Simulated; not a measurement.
Relaxing an invented Al₂GaN₃ structure

These are results of DFT PBE, scalar-relativistic, plane waves, PAW, not measurements. Cutoff 420 eV, Gaussian smearing, Γ-centred meshes. Cell and atoms relax first on a coarse mesh, the cell is then made exact in the group found at 0.06 to 0.08 Å, and last on a converged mesh; the steps can't lower the symmetry of their start. No spin polarisation.

The guess for Al₂GaN₃ was proposed by analogy with related compounds (I-4m2, No. 119). Its size is a guess.

Space group I-4m2 (No. 119). a = 3.193 Å, b = 3.193 Å, c = 13.558 Å, α = 90.00°, β = 90.00°, γ = 90.00°
| atom | site | symmetry | x | y | z |
| --- | --- | --- | --- | --- | --- |
| Al | 4e | 2mm. | 0.5000 | 0.5000 | 0.1667 |
| Ga | 2a | -4m2 | 0.0000 | 0.0000 | 0.0000 |
| N | 2c | -4m2 | 0.0000 | 0.5000 | 0.2500 |
| N | 4f | 2mm. | 0.5000 | 0.0000 | 0.0833 |

Energies over the elements count from the elements' standard structures at the same level (N₂ as a molecule), with no fitted energy shifts.

Q: Which structure results?

A: The symmetry stays I-4m2 (No. 119). The volume per atom shrinks by 4.3 %, from 11.5 to 11.0 Å³. The shortest distance goes from 1.96 Å (Al–N and Ga–N) to 1.91 Å (Al–N). Conventional cell: a = 3.151 Å, c = 13.321 Å. Al is surrounded by 4 N at 1.91 Å; Ga is surrounded by 4 N at 1.96 Å; N on a site of symmetry -4m2 is surrounded by 4 Al at 1.91 Å; N on a site of symmetry 2mm is surrounded by 2 Al at 1.91 Å and 2 Ga at 1.96 Å.

```cif
data_structure
_symmetry_space_group_name_H-M 'I-4m2'
_symmetry_Int_Tables_number 119
_cell_length_a 3.1510
_cell_length_b 3.1510
_cell_length_c 13.3207
_cell_angle_alpha 90.000
_cell_angle_beta 90.000
_cell_angle_gamma 90.000
_cell_volume 132.26
loop_
_atom_site_label
_atom_site_type_symbol
_atom_site_symmetry_multiplicity
_atom_site_Wyckoff_symbol
_atom_site_fract_x
_atom_site_fract_y
_atom_site_fract_z
_atom_site_occupancy
Al1 Al 4 e 0.50000 0.50000 0.16858 1
Ga1 Ga 2 a 0.00000 0.00000 0.00000 1
N1 N 2 c 0.00000 0.50000 0.25000 1
N2 N 4 f 0.50000 0.00000 0.08811 1
```

Q: Give its energy and gap.

A: The formation energy is −1.041 eV/atom and the gap on the 10×10×10 mesh of the 6-atom cell is 3.02 eV.

The last run used Gaussian smearing of 0.02 eV. Kohn–Sham gaps at this level usually fall short of measured ones. A structure relaxed within its symmetry needn't be a true minimum. Another cell of the same search, in Cmc2_1, lies 16 meV/atom lower, so this cell isn't the stable form at this level.

Time and hardware: 3 of the runs behind this (PBE cell relaxation; inputs of 6 to 12 atoms) took 27 s to 4 min of wall time each, on one thread of Arm Neoverse N1. Launch command: `dft run input.yaml --threads 1 --pin off --max-ram 2560MiB --backend cpu --events-out ev --progress --plain --runs-dir out`. The hosts were shared with other jobs. The program was a development build.
